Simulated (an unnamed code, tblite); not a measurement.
# BO with GFN1-xTB from a Python script

These are simulated results from tblite 0.8.0, not measurements. The cell was built from a prototype and was relaxed with r2SCAN in plane waves (unnamed code). It may be hypothetical. It is a single sheet, repeated along a and b, with vacuum along c. All runs are without spin polarisation.

The sheet's in-plane cell has a = 2.431 Å, b = 2.431 Å (γ = 120.0°), and its outermost atoms lie 2.90 Å apart along the normal. Around B lie 3 O at 1.51 Å and 1 B at 1.77 Å; around O lie 3 B at 1.51 Å.

tblite solves periodic systems at the zone centre alone, so the script builds a cluster of 4×4×1 conventional cells (64 atoms), which folds in a coarse mesh of k points.

run.py reads:

```python
import json
from ase import Atoms
from ase.build import make_supercell
from ase.units import Bohr, GPa, Hartree
from tblite.interface import Calculator

atoms = Atoms(['B', 'B', 'O', 'O'],
              cell=[[2.43148604, 0.0, 0.0], [-1.21574302, 2.10572868, 0.0], [0.0, 0.0, 29.46832]],
              scaled_positions=[[0.333333333, 0.666666667, 0.403282603], [0.333333333, 0.666666667, 0.343281843], [0.666666667, 0.333333333, 0.422512926], [0.666666667, 0.333333333, 0.324051521]],
              pbc=True)
cluster = make_supercell(atoms, [[4, 0, 0], [0, 4, 0], [0, 0, 1]])
calc = Calculator('GFN1-xTB', cluster.numbers, cluster.positions / Bohr, lattice=cluster.cell[:] / Bohr, periodic=cluster.pbc)
calc.set('temperature', 0.02 / Hartree)
calc.set('max-iter', 150)
res = calc.singlepoint()
levels = res.get('orbital-energies') * Hartree
nv = round(res.get('orbital-occupations').sum() / 2)
cells = len(cluster) // len(atoms)
out = {'energy_per_cell': res.get('energy') * Hartree / cells, 'homo': levels[nv - 1], 'lumo': levels[nv],
       'stress': (-res.get('virial') * Hartree / cluster.get_volume() / GPa).tolist(), 'charges': res.get('charges')[:len(atoms)].tolist(), 'electrons': 2 * nv / cells}
json.dump(out, open('results.json', 'w'))
for key, value in out.items():
    print(key, value)
```

Command: `python run.py`.

Output:

```
------------------------------------------------------------
  cycle        total energy    energy error   density error
------------------------------------------------------------
      1     -194.6404756085  -1.9521615E+02   8.9759554E-01
      2     -198.2952152842  -3.6547397E+00   4.6594060E-01
      3     -198.3268518398  -3.1636556E-02   2.0652663E-01
      4     -198.3316804662  -4.8286264E-03   2.9148975E-02
      5     -198.3423360371  -1.0655571E-02   4.7545605E-03
      6     -198.3426264341  -2.9039706E-04   3.7546501E-04
      7     -198.3426282574  -1.8232305E-06   1.2499769E-05
      8     -198.3426282592  -1.8335413E-09   3.0195980E-06
------------------------------------------------------------

energy_per_cell -337.3236139155158
homo -11.711282980886315
lumo -3.3707285856459013
stress [[3.704081159557386, -4.225620394138258e-05, 1.11607479399823e-14], [-4.2256203941501365e-05, 3.7040323449596264, -4.664932682502743e-15], [1.1236770836477004e-14, -4.671101672493161e-15, -1.9043838097956436]]
charges [0.4495825271372951, 0.4495825241293332, -0.4495824004981457, -0.44958242101674406]
electrons 18.0
```

The cycle table is in hartree for the whole cluster, and the lines after it are in eV (the energy for one cell). The printed stress is in GPa and positive in compression, and the pressure is its mean diagonal, here averaged over the vacuum too.

GFN1-xTB gives a gap of 8.34 eV. On the same cell, plane-wave PBE (unnamed code, 12×12×1 k points and the special points) gives a gap of 4.83 eV and r2SCAN a gap of 5.38 eV; on shared hosts these took about 7.9 and 17 core-seconds on the 4-atom cell. Semilocal gaps usually lie below measured ones. xTB was fitted to molecules, so gaps, charges and pressures of solids can be far off, and the gap also depends on the size of the cluster.

xTB was fitted mostly to molecules, and a small cluster samples few k points, so gaps, pressures and kinks along a curve can be far from a solid's.
